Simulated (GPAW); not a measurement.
# TiTe (F-43m) in GPAW: convergence with plane-wave cutoff (eV)

Aim: find how far plane-wave cutoff (eV) must go before the results for TiTe settle, at PBE. This setting moves, with any that are tied to it; all else stays.

All numbers are computed with GPAW 26.7.0; they aren't measurements. Logs are shortened: lines on timing, memory, paths and dates and some standing lists are left out, and cuts for length are marked. The log counts tension as positive stress, the text compression.

### Step 1. The structure

It takes space group F-43m (No. 216, cubic). Conventional cell: a = 6.621 Å, b = 6.621 Å, c = 6.621 Å, α = 90.00°, β = 90.00°, γ = 90.00°. Around Ti (site symmetry -43m) lie 4 Te at 2.87 Å. Te (site symmetry -43m) has 4 Ti at 2.87 Å as nearest neighbours.

The cell comes from a database or a generator and needn't be the stable form of this composition.

### Step 2. With plane-wave cutoff (eV) 200

run.py reads:

```python
from ase.dft.bandgap import bandgap
from ase.io import read, write
from ase.units import GPa
from gpaw import GPAW, PW

atoms = read('TiTe.xyz')

calc = GPAW(mode=PW(200),
            xc='PBE',
            kpts={'size': (7, 7, 7), 'gamma': True},
            occupations={'name': 'fermi-dirac', 'width': 0.05},
            nbands=19,
            convergence={'density': 1e-05, 'energy': 1e-05},
            maxiter=100,
            txt='gpaw.txt')
atoms.calc = calc
energy = atoms.get_potential_energy()
forces = atoms.get_forces()
stress = atoms.get_stress()
calc.write('gs.gpw')
write('result.traj', atoms)
print(f'Energy: {energy:.6f} eV')
print('Forces (eV/A):')
print(forces.round(4))
print('Stress (GPa):', (stress / GPa).round(3))
print('Fermi level:', round(calc.get_fermi_level(), 4), 'eV')
print(f'Gap: {bandgap(calc)[0]:.4f} eV, direct: {bandgap(calc, direct=True)[0]:.4f} eV')
```

TiTe.xyz reads:

```xyz
2
Lattice="0.0000000000 3.3105989600 3.3105989600 3.3105989600 0.0000000000 3.3105989600 3.3105989600 3.3105989600 0.0000000000" Properties=species:S:1:pos:R:3 pbc="T T T"
Ti     0.0000000000      0.0000000000      0.0000000000
Te     1.6552994800      1.6552994800      1.6552994800
```

Potentials or basis: GPAW PAW data sets (gpaw-data 1.2.1), pw.

Started as:

```bash
$ OMP_NUM_THREADS=1 python run.py
```

gpaw.txt:

```text
__  _  _
 | _ |_)|_||  |
 |__||  | ||/\| - 26.7.0

Input parameters:
  mode=PW(ecut=200.0),
  convergence={'density': 1e-05, 'energy': 1e-05},
  kpts=MonkhorstPack(size=(7, 7, 7), gamma=True),
  maxiter=100,
  nbands=19,
  occupations=Occupations(name='fermi-dirac', width=0.05),
  xc=XC(name='PBE')

Diagonalizing LCAO Hamiltonian
Converting LCAO to pw mode

            Te

       Ti

Atoms  # Å, Bohr magnetons
|   | symbol |        x |        y |        z |    initial magnetic moments |
|---|--------|----------|----------|----------|-----------------------------|
| 0 |     Ti | 0.000000 | 0.000000 | 0.000000 | ( 0.0000,  0.0000,  0.0000) |
| 1 |     Te | 1.655299 | 1.655299 | 1.655299 | ( 0.0000,  0.0000,  0.0000) |

Unit cell  # Å
| periodic |        x |        y |        z |  lengths |    angles |
|----------|----------|----------|----------|----------|-----------|
|      yes | 0.000000 | 3.310599 | 3.310599 | 4.681894 | 60.000000 |
|      yes | 3.310599 | 0.000000 | 3.310599 | 4.681894 | 60.000000 |
|      yes | 3.310599 | 3.310599 | 0.000000 | 4.681894 | 60.000000 |

Number of symmetries: 24
Symmetry operations  # r_c * U_cc + t_c -> r_c
|    | kind |            matrix            |
|----|------|------------------------------|
|  0 |  E   |  1, 0, 0,  0, 1, 0,  0, 0, 1 |
|  1 |  σ   |  1, 0, 0,  0, 0, 1,  0, 1, 0 |
|  2 |  σ   |  1, 0,-1,  0, 1,-1,  0, 0,-1 |
|  3 |  C3  |  1, 0,-1,  0, 0,-1,  0, 1,-1 |
|  4 |  C3  |  1,-1, 0,  0,-1, 1,  0,-1, 0 |
|  5 |  σ   |  1,-1, 0,  0,-1, 0,  0,-1, 1 |
|  6 |  σ   |  0, 1, 0,  1, 0, 0,  0, 0, 1 |
|  7 |  C3  |  0, 1, 0,  0, 0, 1,  1, 0, 0 |
|  8 |  C2  |  0, 1,-1,  1, 0,-1,  0, 0,-1 |
|  9 |  S4  |  0, 1,-1,  0, 0,-1,  1, 0,-1 |
| 10 |  C3  |  0, 0, 1,  1, 0, 0,  0, 1, 0 |
| 11 |  σ   |  0, 0, 1,  0, 1, 0,  1, 0, 0 |
| 12 |  S4  |  0, 0,-1,  1, 0,-1,  0, 1,-1 |
| 13 |  C3  |  0, 0,-1,  0, 1,-1,  1, 0,-1 |
| 14 |  S4  |  0,-1, 1,  1,-1, 0,  0,-1, 0 |
| 15 |  C2  |  0,-1, 1,  0,-1, 0,  1,-1, 0 |
| 16 |  C3  |  0,-1, 0,  1,-1, 0,  0,-1, 1 |
| 17 |  S4  |  0,-1, 0,  0,-1, 1,  1,-1, 0 |
| 18 |  S4  | -1, 1, 0, -1, 0, 1, -1, 0, 0 |
| 19 |  C3  | -1, 1, 0, -1, 0, 0, -1, 0, 1 |
| 20 |  C3  | -1, 0, 1, -1, 1, 0, -1, 0, 0 |
| 21 |  S4  | -1, 0, 1, -1, 0, 0, -1, 1, 0 |
| 22 |  σ   | -1, 0, 0, -1, 1, 0, -1, 0, 1 |
| 23 |  C2  | -1, 0, 0, -1, 0, 1, -1, 1, 0 |

BZ-sampling:
  Number of BZ points: 343
  Number of IBZ points: 20

  Monkhorst-Pack size: [7, 7, 7]
  Monkhorst-Pack shift: [0, 0, 0]

K-points  # in reciprocal-cell coordinates
|     |                                coordinates |     weight |
|-----|--------------------------------------------|------------|
|   0 | (  0.00000000,   0.00000000,   0.00000000) | 0.00291545 |
|   1 | (  0.14285714,   0.14285714,   0.00000000) | 0.01749271 |
|   2 | (  0.14285714,   0.14285714,   0.14285714) | 0.02332362 |
|   3 | (  0.28571429,   0.14285714,   0.14285714) | 0.03498542 |
|   4 | (  0.28571429,   0.28571429,   0.00000000) | 0.01749271 |
|   5 | (  0.28571429,   0.28571429,   0.14285714) | 0.06997085 |
|   6 | (  0.28571429,   0.28571429,   0.28571429) | 0.02332362 |
|   7 | (  0.42857143,  -0.28571429,  -0.28571429) | 0.03498542 |
|   8 | (  0.42857143,   0.28571429,  -0.42857143) | 0.13994169 |
|   9 | (  0.42857143,   0.28571429,  -0.28571429) | 0.06997085 |
| ... |                                            |            |
|  19 | (  0.42857143,   0.42857143,   0.42857143) | 0.02332362 |

Plane wave coefficients: 483
Cutoff: 200.0 eV

Spin-components: 1 (collinear spins)
Bands:           19
Projectors:      11
Spin-degeneracy: 2
Datatype:        complex128

Parallelization:
  kpt:    1
  domain: 1
  band:   1

Density:
  Valence electrons: 18.0
  Components: 1
  Grid points: [16 16 16]
  Charge: 0.0  # |e|

Potential:
  Grid points: [16 16 16]

species:
  Ti:
    name:    Titanium
    Z:       22.0
    valence: 12
    core:    10
    charge:  0.0  # [|e|]
    compensation charges:
      type: gauss
      rc: 0.38  # [Å]
      lmax: 2
    cutoffs:
      filter: 2.23  # [Å]
      core: 1.02  # [Å]
    projectors
    | kind |    occ | energy [eV] | rcut [Å] |
    |------|--------|-------------|----------|
    |   3s |  2.000 |     -62.623 |    1.270 |
    |   4s |  2.000 |      -4.466 |    1.270 |
    |   3p |  6.000 |     -38.862 |    1.058 |
    |   4p |  0.000 |      -1.466 |    1.058 |
    |   3d |  2.000 |      -4.258 |    1.058 |
    |    d |        |      22.953 |    1.058 |

    Using partial waves for Ti as LCAO basis

  Te:
    name:    Tellurium
    Z:       52.0
    valence: 6
    core:    46
    charge:  0.0  # [|e|]
    compensation charges:
      type: gauss
      rc: 0.36  # [Å]
      lmax: 2
    cutoffs:
      filter: 2.09  # [Å]
      core: 3.17  # [Å]
    projectors
    | kind |    occ | energy [eV] | rcut [Å] |
    |------|--------|-------------|----------|
    |   5s |  2.000 |     -15.089 |    1.180 |
    |   5p |  4.000 |      -5.955 |    1.196 |
    |    s |        |      12.123 |    1.180 |
    |    p |        |      21.256 |    1.196 |
    |    d |        |       0.000 |    1.238 |

    Using partial waves for Te as LCAO basis

Reference energy: -208014.697716  # eV

eigensolver:
  PPCG
  Converge bands: occupied
  niter=2

density mixing:
  MSR1-Mixer
  Pratt-step length: 0.05
  Maximum mixing coefficient: 0.75
  Old densities: 10
  SVD Regularization: 0.005
  Good broyden scale: 1.0
  Trust region scale: 1.0
  Backstep threshold: 4.0
  History deletion threshold: 6.0
  Fourier metric: weight=20.0, sigma=0.015

occupation numbers:
  Fermi-Dirac:
    width: 0.0500  # eV

poisson solver:
  ecut: 1600.0  # eV

xc functional:
  name: PBE with 2 nearest neighbor stencil

convergence criteria:
- Maximum integral of absolute [dens]ity change: 1e-05 electrons / valence electron
- Maximum [total energy] change in last 3 cyles: 1e-05 eV / valence electron
- Maximum integral of absolute [eigenst]ate change: 4e-08 eV^2 / valence electron
maximum number of iterations: 100

SCF iterations
|iter     | |      energy | eigst |  dens |
|---------|-|-------------|-------|-------|
|iter:   1| |   -8.847874 | -0.67 |       |
|iter:   2| |   -8.842587 | -2.72 | -1.30 |
|iter:   3| |   -8.841148 | -2.99 | -1.34 |
|iter:   4| |   -8.841953 | -3.14 | -1.72 |
|iter:   5| |   -8.842246 | -4.73 | -2.54 |
|iter:   6| |   -8.842290 | -5.61 | -2.80 |
|iter:   7| |   -8.842333c| -6.53 | -3.30 |
|iter:   8| |   -8.842335c| -8.11c| -4.09 |
|iter:   9| |   -8.842337c| -7.89c| -4.60 |
|iter:  10| |   -8.842337c| -8.85c| -5.43c|

Converged in 10 steps
Energy contributions relative to reference atoms: (reference = -208014.697716)

Energy contributions:
  Kinetic:          -9.802698
  Coulomb:           7.244710
  Zero:              0.963033
  External:          0.000000
  Xc:               -7.217717
  Entropy:          -0.059330
  Spinorbit:         0.000000
  ----------------------------
  Free energy:      -8.872002
  Extrapolated:     -8.842337

dipole moment: (-25.580772, -25.580772, -25.580772)  # |e|*Ang

Fermi level: 4.243
Eigenvalues  # (at kpt = [0.000, 0.000, 0.000])
| band index |      eig [eV] | occ [0-2] |
|------------|---------------|-----------|
|          0 |       -53.853 |     2.000 |
|          1 |       -30.093 |     2.000 |
|          2 |       -30.093 |     2.000 |
|          3 |       -30.093 |     2.000 |
|          4 |        -7.664 |     2.000 |
|          5 |         1.277 |     2.000 |
[... 8 lines left out ...]
|         14 |         8.895 |     0.000 |
|         15 |         8.895 |     0.000 |
|        ... |               |           |
|         18 |        13.308 |     0.000 |

No gap
No difference between direct/indirect transitions

Forces  # eV/Ang
|       x |       y |        z |
|---------|---------|----------|
| 0.00000 | 0.00000 |  0.00000 |  # Ti   0
| 0.00000 | 0.00000 | -0.00000 |  # Te   1

Stress tensor  # eV/Ang^3
|         x |         y |         z |
|-----------|-----------|-----------|
|  0.084368 |  0.000000 | -0.000000 |
|  0.000000 |  0.084368 | -0.000000 |
| -0.000000 | -0.000000 |  0.084368 |

# Writing to gs.gpw (mode='')
```

Wall time 5.5 s (1 thread of Arm Neoverse V1, shared host); peak memory 0.13 GiB.

Results:

```yaml
Free_energy: -8.8720 eV
Pressure: -13.5 GPa
Band_gap_on_the_k_mesh: none (metal or under the smearing width)
```

### Step 3. With plane-wave cutoff (eV) 250

run.py: that of step 2 with these lines changed.

```diff
@@ -7,3 +7,3 @@
 
-calc = GPAW(mode=PW(200),
+calc = GPAW(mode=PW(250),
             xc='PBE',
```

TiTe.xyz is that of step 2.

Potentials or basis: GPAW PAW data sets (gpaw-data 1.2.1), pw.

Started as:

```bash
$ OMP_NUM_THREADS=1 python run.py
```

Run time: 8.8 s. Hardware: 1 thread of Arm Neoverse V1, shared host; peak memory 0.13 GiB.

Results:

```yaml
Free_energy: -9.2801 eV
Pressure: -7.1 GPa
Band_gap_on_the_k_mesh: none (metal or under the smearing width)
```

### Step 4. With plane-wave cutoff (eV) 300

run.py: that of step 3 with these lines changed.

```diff
@@ -7,3 +7,3 @@
 
-calc = GPAW(mode=PW(250),
+calc = GPAW(mode=PW(300),
             xc='PBE',
```

TiTe.xyz is that of step 3.

Started as:

```bash
$ OMP_NUM_THREADS=1 python run.py
```

Run time: 8.6 s. Hardware: 1 thread of Arm Neoverse V1, shared host; peak memory 0.14 GiB.

What came out:

- Free energy: -9.4154 eV
- Pressure: -7.7 GPa
- Band gap on the k mesh: none (metal or under the smearing width)

### Step 5. With plane-wave cutoff (eV) 350

run.py: that of step 4 with these lines changed.

```diff
@@ -7,3 +7,3 @@
 
-calc = GPAW(mode=PW(300),
+calc = GPAW(mode=PW(350),
             xc='PBE',
```

TiTe.xyz is that of step 4.

Started as:

```bash
$ OMP_NUM_THREADS=1 python run.py
```

Wall time 12 s (1 thread of Arm Neoverse V1, shared host); peak memory 0.14 GiB.

What came out:

* Free energy: -9.5731 eV
* Pressure: -7.6 GPa
* Band gap on the k mesh: none (metal or under the smearing width)

### Step 6. With plane-wave cutoff (eV) 400

run.py: that of step 5 with these lines changed.

```diff
@@ -7,3 +7,3 @@
 
-calc = GPAW(mode=PW(350),
+calc = GPAW(mode=PW(400),
             xc='PBE',
```

TiTe.xyz is that of step 5.

Potentials or basis: GPAW PAW data sets (gpaw-data 1.2.1), pw.

Started as:

```bash
$ OMP_NUM_THREADS=1 python run.py
```

Wall time 15 s (1 thread of Arm Neoverse V1, shared host); peak memory 0.15 GiB.

What came out:

```
Free energy            : -9.6691 eV
Pressure               : -6.9 GPa
Band gap on the k mesh : none (metal or under the smearing width)
```

### Step 7. With plane-wave cutoff (eV) 500

run.py: that of step 6 with these lines changed.

```diff
@@ -7,3 +7,3 @@
 
-calc = GPAW(mode=PW(400),
+calc = GPAW(mode=PW(500),
             xc='PBE',
```

TiTe.xyz is that of step 6.

Started as:

```bash
$ OMP_NUM_THREADS=1 python run.py
```

It took 16 s on 1 thread of Arm Neoverse V1, shared host; peak memory 0.16 GiB.

Results (log left out):

```yaml
Free_energy: -9.7146 eV
Pressure: -6.4 GPa
Band_gap_on_the_k_mesh: none (metal or under the smearing width)
```

### Step 8. With plane-wave cutoff (eV) 600

run.py: that of step 7 with these lines changed.

```diff
@@ -7,3 +7,3 @@
 
-calc = GPAW(mode=PW(500),
+calc = GPAW(mode=PW(600),
             xc='PBE',
```

TiTe.xyz is that of step 7.

Started as:

```bash
$ OMP_NUM_THREADS=1 python run.py
```

Run time: 23 s. Hardware: 1 thread of Arm Neoverse V1, shared host; peak memory 0.17 GiB.

The run converged. Its results:

```yaml
Free_energy: -9.7364 eV
Pressure: -6.5 GPa
Band_gap_on_the_k_mesh: none (metal or under the smearing width)
```

### Step 9. With plane-wave cutoff (eV) 800

run.py: that of step 8 with these lines changed.

```diff
@@ -7,3 +7,3 @@
 
-calc = GPAW(mode=PW(600),
+calc = GPAW(mode=PW(800),
             xc='PBE',
```

TiTe.xyz is that of step 8.

Potentials or basis: GPAW PAW data sets (gpaw-data 1.2.1), pw.

Started as:

```bash
$ OMP_NUM_THREADS=1 python run.py
```

Wall time 27 s (1 thread of Arm Neoverse V1, shared host); peak memory 0.21 GiB.

It converged, with:

```yaml
Free_energy: -9.7735 eV
Pressure: -6.4 GPa
Band_gap_on_the_k_mesh: none (metal or under the smearing width)
```

### Step 10. With plane-wave cutoff (eV) 1000

run.py: that of step 9 with these lines changed.

```diff
@@ -7,3 +7,3 @@
 
-calc = GPAW(mode=PW(800),
+calc = GPAW(mode=PW(1000),
             xc='PBE',
```

TiTe.xyz is that of step 9.

Started as:

```bash
$ OMP_NUM_THREADS=1 python run.py
```

Wall time 49 s (1 thread of Arm Neoverse V1, shared host); peak memory 0.24 GiB.

The run converged. Its results:

```
Free energy            : -9.7803 eV
Pressure               : -6.3 GPa
Band gap on the k mesh : none (metal or under the smearing width)
```

### Step 11. Result

| plane-wave cutoff (eV) | energy less the tightest run, at zero smearing (meV/atom) | pressure (GPa) | SCF cycles | CPU time (s) | peak memory (GiB) |
| --- | --- | --- | --- | --- | --- |
| 200 | 454.01 | -13.52 | 10 | 5.5 | 0.13 |
| 250 | 250.00 | -7.08 | 10 | 8.8 | 0.13 |
| 300 | 182.39 | -7.75 | 11 | 8.6 | 0.14 |
| 350 | 103.54 | -7.63 | 10 | 12 | 0.14 |
| 400 | 55.56 | -6.94 | 10 | 15 | 0.15 |
| 500 | 32.82 | -6.40 | 11 | 16 | 0.16 |
| 600 | 21.92 | -6.50 | 11 | 23 | 0.17 |
| 800 | 3.41 | -6.37 | 11 | 27 | 0.21 |
| 1000 | 0.00 | -6.28 | 11 | 49 | 0.24 |

Against the tightest run, the pressure stays within 0.1 GPa from 800 on. Not settled before the last step: the energy (to 1 meV/atom). The tightest run that finished is the yardstick and may itself not be fully converged.
